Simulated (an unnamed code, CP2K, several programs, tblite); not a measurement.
Energy against volume for wurtzite CaO (it has left that coordination), at fixed shape and fractional coordinates, computed by several methods (PBE and r2SCAN, where shown, with plane waves in the unnamed code); the cell shown is that of r2SCAN. With free coordinates or axes held, a curve is too stiff, and on another method's shape its minimum isn't the method's own volume. Space group P6_3/mmc (No. 194), hexagonal; a = 3.981 Å, c = 4.770 Å in the conventional setting, 16.37 Å³ an atom. Around Ca lie 5 O at 2.30–2.39 Å; around O lie 5 Ca at 2.30–2.39 Å. Simulation only: spin-unpolarised, and no claim that this is the phase found in nature. Energies count from each curve's lowest point; fits are third-order Birch-Murnaghan.

```cif
data_structure
_symmetry_space_group_name_H-M 'P6_3/mmc'
_symmetry_Int_Tables_number 194
_cell_length_a 3.9808
_cell_length_b 3.9808
_cell_length_c 4.7704
_cell_angle_alpha 90.000
_cell_angle_beta 90.000
_cell_angle_gamma 120.000
_cell_volume 65.47
loop_
_atom_site_label
_atom_site_type_symbol
_atom_site_symmetry_multiplicity
_atom_site_Wyckoff_symbol
_atom_site_fract_x
_atom_site_fract_y
_atom_site_fract_z
_atom_site_occupancy
Ca1 Ca 2 d 0.33333 0.66667 0.75000 1
O1 O 2 c 0.33333 0.66667 0.25000 1
```

PBE/SZV (CP2K), on the shape of the cell shown:
```tsv
V (Å³/atom)	E (meV/atom)
14.403	639.87
15.385	386.78
16.367	207.98
17.349	83.67
18.331	0.00
```
The lowest point is an end point, so the minimum isn't bracketed.

PBE, on the shape of its own relaxed cell:

| V (Å³/atom) | E (meV/atom) |
| --- | --- |
| 15.688 | 18.02 |
| 16.188 | 4.34 |
| 16.689 | 0.00 |
| 17.190 | 3.77 |
| 17.690 | 14.45 |

V₀ = 16.69 Å³ an atom and B₀ = 86 GPa.

Q: PBE/DZVP (CP2K), on the shape of the cell shown, gives

| V (Å³/atom) | E (meV/atom) |
| --- | --- |
| 14.403 | 135.54 |
| 15.385 | 45.02 |
| 16.367 | 4.55 |
| 17.349 | 0.00 |
| 18.331 | 21.92 |

What equilibrium volume and bulk modulus follow?

A: V₀ = 16.99 Å³ an atom and B₀ = 83 GPa.

Q: r2SCAN, on the shape of its own relaxed cell, gives
```tsv
V (Å³/atom)	E (meV/atom)
15.385	19.30
15.876	4.57
16.367	0.00
16.858	4.12
17.349	15.67
```
What equilibrium volume and bulk modulus follow?

A: V₀ = 16.37 Å³ an atom and B₀ = 94 GPa.

GFN1-xTB (tblite), on the shape of the cell shown, as a cluster of 72 atoms at the zone centre:
```tsv
V (Å³/atom)	E (meV/atom)
14.403	0.00
15.385	30.73
16.367	81.85
17.349	145.72
18.331	217.21
```
This method gives a far smaller gap than DFT in a full basis, or none.
The lowest point is an end point, so the minimum isn't bracketed.

Wall time of the runs, where recorded: PBE single point in the unnamed code (5 runs, 4 atoms), 0.92 to 1 s each on 2 threads; r2SCAN single point in the unnamed code (5 runs, 4 atoms), 2.4 to 3 s each on 2 threads. They ran on Arm Neoverse V1. The times give a sense of scale, and aren't a controlled comparison. The hosts were shared, and the unnamed code was a development build.
